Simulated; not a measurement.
The elements of this relaxed trial crystal are hidden behind letters.

```
lattice vectors (Å)
   1.7023   -3.7918    0.0000
   1.7023    3.7918    0.0000
   0.0000    0.0000    6.2929
fractional positions
X 0.8137 0.1863 0.7500
X 0.1863 0.8137 0.2500
Z 0.4027 0.5973 0.9818
Z 0.5973 0.4027 0.4818
Z 0.5973 0.4027 0.0182
Z 0.4027 0.5973 0.5182
```

All numbers below come from an electronic-structure code, DFT PBE, scalar-relativistic, plane waves, PAW. Settings of the last relaxation (6-atom cell): 420 eV, 12×12×6 k points, Gaussian smearing of 0.01 eV, no spin polarisation.

| Quantity | Value |
| --- | --- |
| Space group | Cmcm (No. 63) |
| Conventional cell | a = 3.405 Å, b = 7.584 Å, c = 6.293 Å |
| Volume per atom | 13.54 Å³ |
| Density | 5.90 g/cm³ |
| Energy over the elements | −0.435 eV/atom |
| Gap on the 12×12×6 mesh of the 6-atom cell | 0.17 eV |

Energies are uncorrected and count from the elements' standard states at the same level.

Q: X is a d-block element of period 5 and Z is a p-block element of period 2. Which elements are they?

A: X = Cd, Z = O, so the formula is CdO2. Density times volume gives a mean mass of 5.90 × 13.54/1.6605 = 48.1 u per atom, and this set has 48.1 u. Cd is surrounded by 6 O at 2.34–2.35 Å; O has 1 O at 1.49 Å and 3 Cd at 2.34–2.35 Å. Other sets within the hints have nearly the same mass, so mass alone doesn't settle it; this one was computed.

Kohn–Sham gaps at this level usually fall short of measured ones. A later test with randomly moved atoms came back to the same energy, though modes that don't fit the test's cell weren't probed. Another cell of the same search, in Pa-3, lies 84 meV/atom lower, so this cell isn't the stable form at this level. Small gaps are read on the mesh alone, and bands can cross between its points.

Time and hardware: 4 of the runs behind this (inputs of 6 to 12 atoms; 1 unconverged or failed) lasted 19 to 49 s of wall time each, on one thread of AMD EPYC 9R45 (Zen 5). Launch command: `dft run input.yaml --threads 1 --pin off --max-ram 2560MiB --backend cpu --events-out ev --progress --plain --runs-dir out`. The hosts were shared with other jobs. The program was a development build.
